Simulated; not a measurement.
Y3BN4 as one 8-atom ordering (Cm) on the wurtzite lattice (it has left that coordination) at its r2SCAN geometry, run at 2 levels of theory. These are computed values for a spin-unpolarised cell that may be hypothetical; none is a measurement.

The HSE06 input:
```yaml
crystal:
  lattice:
    - [6.2132453024, -1.9841596914, -0.6917565306]
    - [6.2132453024, 1.9841596914, -0.6917565306]
    - [-3.2981298239, 0.0, 5.9771965312]
  atoms:
    - { symbol: B, position: [0.9414761241, 0.9414761241, 0.4038383671] }
    - { symbol: "Y", position: [0.3396527034, 0.3396527034, 1.0002349469] }
    - { symbol: "N", position: [0.8243066249, 0.8243066249, 0.1841220959] }
    - { symbol: "N", position: [0.0360981493, 0.0360981493, 0.6397391165] }
    - { symbol: "Y", position: [0.5235196803, 0.5235196803, 0.807161629] }
    - { symbol: "Y", position: [0.7357046477, 0.7357046477, 0.4368888491] }
    - { symbol: "N", position: [0.3107915727, 0.3107915727, 0.6420977408] }
    - { symbol: "N", position: [0.5384504977, 0.5384504977, 0.1359172549] }
kpoints:
  mp_grid: { grid: [4, 4, 4] }
  band_path:
    path:
      - [0.0, 0.0, 0.0]
      - [0.2877536775, -0.2877536775, 0.0]
      - [-0.2877536775, -0.7122463225, 0.0]
      - [-0.5, -0.5, 0.0]
      - [0.0, 0.0, -0.5]
      - [0.2478539448, -0.2478539448, -0.5]
      - [0.7521460552, 0.2478539448, -0.5]
      - [0.5, 0.5, -0.5]
      - [0.5, 0.0, -0.5]
    npoints: 1
hamiltonian:
  xc: hse06
scf:
  occupations: { method: fixed }
  n_extra_bands: 6
output:
  forces: true
  stress: true
  eigenvalues: true
```

Main results, then, where recorded, the levels near the gap in eV from the Fermi energy (columns number the bands from 0), one row a point of the path (Γ, C, C₂, Y₂, M₂, D, D₂, A, L₂):
```
Crystal: 8 atoms, lattice volume = 138.321 Å³
Symmetry: 2 space group operations
Space group: Cm (ITA 8)
```
```
Basis set: ecut = 420 eV, 2723 PW (Γ)
Bands: 34, of which v1, the nominal top of the filled ones, is band 28 counted from 1 (27 counted from 0)
k-points: 24 of 64 (time reversal used)
Exchange kernel: α = 0.2500, screened, ω = 0.2079 Å⁻¹, Wigner–Seitz truncation, v(0) = 1042.5363 eV·Å³, q-mesh 4×4×4
hybrid outer 1: dexx = +3.209e-2 eV, tail = 4.59e-5 eV
hybrid outer 2: dexx = +1.213e-6 eV, tail = 1.75e-8 eV, Δε = 2.31e-3 eV, ΔF = 7.13e-3 eV/Å
Free energy (F): -13254.694877 eV
Fermi energy:    7.003198 eV
--- Forces (eV/Å), atoms counted from 1 ---
  atom   1  B     -0.03154      0.00000      0.06204
  atom   2  Y       0.27912      0.00000    -0.05849
  atom   3  N       0.10634      0.00000      0.09848
  atom   4  N     -0.10503      0.00000    -0.12591
  atom   5  Y     -0.24171      0.00000      0.09291
  atom   6  Y     -0.05827      0.00000    -0.04299
  atom   7  N       0.04830      0.00000      0.03180
  atom   8  N       0.00276      0.00000    -0.05782
--- Stress (GPa, compression-positive) ---
       -0.817589       0.000000      -0.155717
        0.000000      -0.450659       0.000000
       -0.155724       0.000000      -1.205391
  P = ⅓ Tr σ = -0.8245 GPa (-8.245 kbar)
```
```tsv
band_25	band_26	band_27	band_28	band_29	band_30
-1.127	-1.065	-0.173	2.539	3.553	4.355
-1.313	-1.177	-0.475	3.156	3.773	4.306
-1.313	-1.177	-0.475	3.156	3.773	4.306
-1.442	-0.818	-0.331	3.700	3.800	4.351
-1.305	-0.777	-0.168	3.445	3.893	4.458
-1.139	-0.838	-0.584	3.278	3.838	4.732
-1.139	-0.838	-0.584	3.278	3.838	4.732
-1.401	-1.127	0.000	3.088	4.439	4.591
-1.253	-0.914	-0.507	3.179	3.935	4.536
```

The HSE06 gap is indirect, 2.54 eV (A to Γ), below the direct gap of 2.71 eV at Γ.

Task: Another run on the same cell gave
```
Basis set: ecut = 420 eV, 2723 PW (Γ)
Bands: 34, of which v1, the nominal top of the filled ones, is band 28 counted from 1 (27 counted from 0)
k-points: 24 of 64 (time reversal used)
hybrid outer 1: dexx = +4.594e-2 eV, tail = 7.83e-5 eV
hybrid outer 2: dexx = +3.021e-6 eV, tail = 2.76e-8 eV, Δε = 3.71e-3 eV, ΔF = 2.44e-2 eV/Å
hybrid outer 3: dexx = +1.500e-9 eV, tail = 8.26e-10 eV, Δε = 4.96e-5 eV, ΔF = 1.45e-4 eV/Å
Free energy (F): -13254.283554 eV
Fermi energy:    6.630383 eV
--- Forces (eV/Å), atoms counted from 1 ---
  atom   1  B     -0.02490      0.00000      0.06448
  atom   2  Y       0.27391      0.00000    -0.06199
  atom   3  N       0.10962      0.00000      0.10950
  atom   4  N     -0.10665      0.00000    -0.14186
  atom   5  Y     -0.23651      0.00000      0.10109
  atom   6  Y     -0.06382      0.00000    -0.04291
  atom   7  N       0.04567      0.00000      0.02503
  atom   8  N       0.00269      0.00000    -0.05333
--- Stress (GPa, compression-positive) ---
       -0.815106       0.000000      -0.161401
        0.000000      -0.448682       0.000000
       -0.161410       0.000000      -1.211323
  P = ⅓ Tr σ = -0.8250 GPa (-8.250 kbar)
```
```tsv
band_25	band_26	band_27	band_28	band_29	band_30
-1.139	-1.069	-0.177	3.228	4.270	5.078
-1.336	-1.193	-0.481	3.871	4.501	5.032
-1.336	-1.193	-0.481	3.871	4.501	5.032
-1.462	-0.830	-0.335	4.421	4.507	5.093
-1.320	-0.784	-0.170	4.170	4.605	5.173
-1.157	-0.845	-0.593	4.000	4.559	5.468
-1.157	-0.845	-0.593	4.000	4.559	5.468
-1.420	-1.142	0.000	3.804	5.158	5.337
-1.270	-0.928	-0.513	3.897	4.657	5.268
```
Which level of theory gave it?

Result: It is PBE0, judged by the exchange loop and the size of the gap (a near hybrid could fit too), on 4×4×4; the blocks that differ from the first input, but for the band path:
```yaml
hamiltonian:
  xc: pbe0
```
With PBE0 the valence top lies at A and the conduction bottom at Γ, 3.23 eV higher; the smallest vertical gap, at Γ, is 3.41 eV. The mean pressure at these positions is -0.8 GPa, compression counted positive. The stress of a hybrid is loosely converged here.

Totals of different functionals can't be compared.

Spin-orbit coupling is left out.

The meshes of the hybrids are coarse, so their gaps aren't converged to the digits shown.

Wall times with 8 atoms in the input: PBE band structure, 19 s; r2SCAN relaxation, 1.8 min; PBE relaxation, 2.2 min; HSE06 single point, 2.6 min; PBE0 single point, 2.7 min. They ran on 4 threads of Arm Neoverse V2. Launch command: `dft run input.yaml --threads 4 --pin off --max-ram 6451MiB --backend cpu --events-out ev --progress --plain --runs-dir out`. The times give a sense of scale, and aren't a controlled comparison. The hosts were shared, so the times are rough. The program was a development build.
